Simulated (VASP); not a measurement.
# InH (Pm-3m) in VASP: a series of runs, part 2 of 2

VASP 6.6.1.

**6. Single point, LDA**

This run uses another cell than the first one, of 14.48 Å³/atom, 1.635 times its volume.

Input file INCAR:

```
PREC     = Accurate       # precision mode
ENCUT    = 520            # plane-wave cutoff, eV
EDIFF    = 1E-6           # SCF threshold, eV
ISMEAR   = -1             # smearing method
SIGMA    = 0.15           # smearing width, eV
LREAL    = F              # projectors in reciprocal space
LASPH    = T              # aspherical terms in the spheres
NELM     = 100            # most SCF steps
ALGO     = Normal         # electronic algorithm
ISIF     = 2              # what is computed and relaxed
LWAVE    = F              # write WAVECAR
LCHARG   = F              # write CHGCAR
GGA      = CA             # functional
NBANDS   = 14             # bands
```

Input file KPOINTS:

```
Automatic mesh
0
Gamma
  14 14 14
```

Input file POSCAR:

```
InH
1.0
    3.0707000000      0.0000000000      0.0000000000
    0.0000000000      3.0707000000      0.0000000000
    0.0000000000      0.0000000000      3.0707000000
In H
1 1
Direct
    0.0000000000      0.0000000000      0.0000000000
    0.5000000000      0.5000000000      0.5000000000
```

Potentials or basis: VASP PAW LDA potentials, release 64 (In_d, H).

The run is started by

```sh
$ cat potpaw_LDA.64/In_d/POTCAR potpaw_LDA.64/H/POTCAR > POTCAR
$ mpirun -np 1 vasp_std > vasp.out
```

OUTCAR:

```text
PREC = Accurate
   ENCUT = 520
   EDIFF = 1E-6
   ISMEAR = -1
   LREAL = F
   LASPH = T
   NELM = 100
   ISIF = 2
   GGA = CA

 ion  position               nearest neighbor table
   1  0.000  0.000  0.000-
   2  0.500  0.500  0.500-

  LATTYP: Found a simple cubic cell.
 ALAT       =     3.0707000000

  Lattice vectors:

 A1 = (   3.0707000000,   0.0000000000,   0.0000000000)
 A2 = (   0.0000000000,   3.0707000000,   0.0000000000)
 A3 = (   0.0000000000,   0.0000000000,   3.0707000000)

Analysis of symmetry for initial positions (statically):
=====================================================================
 Subroutine PRICEL returns:
 Original cell was already a primitive cell.

 Routine SETGRP: Setting up the symmetry group for a
 simple cubic supercell.

 Subroutine GETGRP returns: Found 48 space group operations
 (whereof 48 operations were pure point group operations)
 out of a pool of 48 trial point group operations.

The static configuration has the point symmetry O_h .

Analysis of symmetry for dynamics (positions and initial velocities):
=====================================================================
 Subroutine PRICEL returns:
 Original cell was already a primitive cell.

 Routine SETGRP: Setting up the symmetry group for a
 simple cubic supercell.

 Subroutine GETGRP returns: Found 48 space group operations
 (whereof 48 operations were pure point group operations)
 out of a pool of 48 trial point group operations.

The dynamic configuration has the point symmetry O_h .

 Subroutine INISYM returns: Found 48 space group operations
 (whereof 48 operations are pure point group operations),
 and found     1 'primitive' translations

----------------------------------------------------------------------------------------

[... 118 lines left out ...]
   LHFCALC =     F    Hartree Fock is set to
   AEXX    =    0.0000 exact exchange contribution
   IVDW    =     0    specifies the selected vdW correction
   LEPSILON=     F    determine dielectric tensor
   LRPA    =     F    only Hartree local field effects (RPA)
 non-spin polarized calculation
  energy-cutoff  :      520.00
  volume of cell :       28.95
 maximum number of plane-waves:       804
 NGX is ok and might be reduce to    24
   NGX = 11   NGY = 11   NGZ = 11

 number of electron      13.9999987 magnetization

 Free energy of the ion-electron system (eV)
  ---------------------------------------------------
  ext. energy  EPLUGINS =         0.00000000
  ---------------------------------------------------
  free energy    TOTEN  =        -5.71327183 eV

  energy without entropy =       -5.67138855  energy(sigma->0) =       -5.69233019

 E-fermi :   6.6122     XC(G=0): -10.6667

 val. band max:        6.5905177434   @ k =   0.2143   0.2143   0.0714
 cond. band min:       6.6156878524   @ k =   0.2143   0.0714   0.0000
 fundamental gap:      0.0251701090
 Fermi energy:         6.6122101039

 k-point     1 :       0.0000    0.0000    0.0000
  band No.  band energies     occupation
      1      -8.3217      2.00000
      2      -8.3217      2.00000
      3      -7.6126      2.00000
      4      -7.6126      2.00000
      5      -7.6126      2.00000
      6      -3.6144      2.00000
      7       9.4774      0.00000
      8      12.9721      0.00000
      9      12.9721      0.00000
     10      12.9721      0.00000
     11      16.6379      0.00000
     12      16.6379      0.00000
     13      27.3581      0.00000
     14      27.3581      0.00000
[... 377 lines left out ...]
      1      -8.1675      2.00000
      2      -7.9048      2.00000
      3      -7.8070      2.00000
      4      -7.7632      2.00000
      5      -7.6725      2.00000
      6      -0.6152      2.00000
      7       4.1902      2.00000
      8       8.9413      0.00000
      9      12.8220      0.00000
     10      16.1532      0.00000
     11      17.3325      0.00000
     12      21.5982      0.00000
     13      21.8857      0.00000
     14      23.6991      0.00000

 [... further k-points ...]

------------------------ aborting loop because EDIFF is reached ----------------------------------------

  FORCE on cell =-STRESS in cart. coord.  units (eV):
  Direction    XX          YY          ZZ          XY          YZ          ZX
  --------------------------------------------------------------------------------------
  -------------------------------------------------------------------------------------
  Total       -0.1356646     -0.1356646     -0.1356646      0.0000000      0.0000000     -0.0000000
  in kB       -7.5069725     -7.5069725     -7.5069725      0.0000000      0.0000000     -0.0000000
  external PRESSURE =      -7.5069725 kB  Pullay stress =       0.0000000 kB

 VOLUME and BASIS-vectors are now :
 -----------------------------------------------------------------------------
  energy-cutoff  :      520.00
  volume of cell :       28.95
      direct lattice vectors                 reciprocal lattice vectors
     3.070700000  0.000000000  0.000000000     0.325658645  0.000000000  0.000000000
     0.000000000  3.070700000  0.000000000     0.000000000  0.325658645  0.000000000
     0.000000000  0.000000000  3.070700000     0.000000000  0.000000000  0.325658645

 POSITION                                       TOTAL-FORCE (eV/Angst)
 -----------------------------------------------------------------------------------
      0.00000      0.00000      0.00000         0.000000      0.000000      0.000000
      1.53535      1.53535      1.53535         0.000000      0.000000      0.000000
 -----------------------------------------------------------------------------------
    total drift:                                0.000000      0.000000      0.000000

  FREE ENERGIE OF THE ION-ELECTRON SYSTEM (eV)
  ---------------------------------------------------
  free  energy   TOTEN  =        -5.7132718264 eV

  energy  without entropy=       -5.6713885458  energy(sigma->0) =       -5.69233019
```

OSZICAR:

```text
N       E                     dE             d eps       ncg     rms          rms(c)
DAV:   1     0.827580960989E+02    0.82758E+02   -0.66879E+03  3428   0.130E+03
DAV:   2    -0.132922221187E+01   -0.84087E+02   -0.80380E+02  3648   0.290E+02
DAV:   3    -0.584945892668E+01   -0.45202E+01   -0.44999E+01  4248   0.634E+01
DAV:   4    -0.594954453096E+01   -0.10009E+00   -0.10006E+00  4288   0.921E+00
DAV:   5    -0.595387978696E+01   -0.43353E-02   -0.43352E-02  4884   0.166E+00    0.336E+00
DAV:   6    -0.573913050442E+01    0.21475E+00   -0.29657E-01  4302   0.643E+00    0.155E+00
DAV:   7    -0.571414133233E+01    0.24989E-01   -0.84191E-02  4480   0.197E+00    0.580E-01
DAV:   8    -0.571335558163E+01    0.78575E-03   -0.84487E-03  4260   0.103E+00    0.115E-01
DAV:   9    -0.571329700277E+01    0.58579E-04   -0.18392E-04  4856   0.181E-01    0.840E-02
DAV:  10    -0.571327289221E+01    0.24111E-04   -0.29353E-05  5050   0.556E-02    0.192E-02
DAV:  11    -0.571327181417E+01    0.10780E-05   -0.18275E-06  3400   0.129E-02    0.327E-03
DAV:  12    -0.571327182635E+01   -0.12186E-07   -0.35020E-07  2094   0.462E-03
   1 F= -.57132718E+01 E0= -.56923302E+01  d E =-.418833E-01
```

Run time: 22 s. Hardware: 1 thread of AMD EPYC 9R45 (Zen 5), shared host; peak memory 0.13 GiB.

Results:

```yaml
Free_energy: -5.7133 eV
Pressure: -0.8 GPa
Band_gap_on_the_k_mesh: none (metal or under the smearing width)
```

**7. The runs side by side**

| cell | k mesh | smearing | mesh quality | gap on the mesh (eV) | pressure (GPa) |
| --- | --- | --- | --- | --- | --- |
| Pm-3m, 8.86 Å³/atom | 6 × 6 × 6 | gaussian 0.05 eV | coarse | none | 78.8 |
| Pm-3m, 14.25 Å³/atom | 6 × 6 × 6 | gaussian 0.05 eV | not flagged | none | -0.2 |
| Pm-3m, 13.84 Å³/atom | 6 × 6 × 6 | gaussian 0.05 eV | not flagged | none | 1.8 |
| Pm-3m, 13.94 Å³/atom | 14 × 14 × 14 | fermi-dirac 0.15 eV | not flagged | none | 1.2 |
| Pm-3m, 14.48 Å³/atom | 14 × 14 × 14 | fermi-dirac 0.15 eV | not flagged | none | -0.8 |

Alike in all rows: task single point; level LDA; potentials or basis VASP PAW LDA potentials, release 64 (In_d, H); no spin polarisation; cutoff (eV) 520.

Caveats: some runs use coarse meshes; the pressure on the cell as given is tens of GPa (some runs).

Total energies depend on the potentials used, so only differences within one code and one set of settings carry meaning.
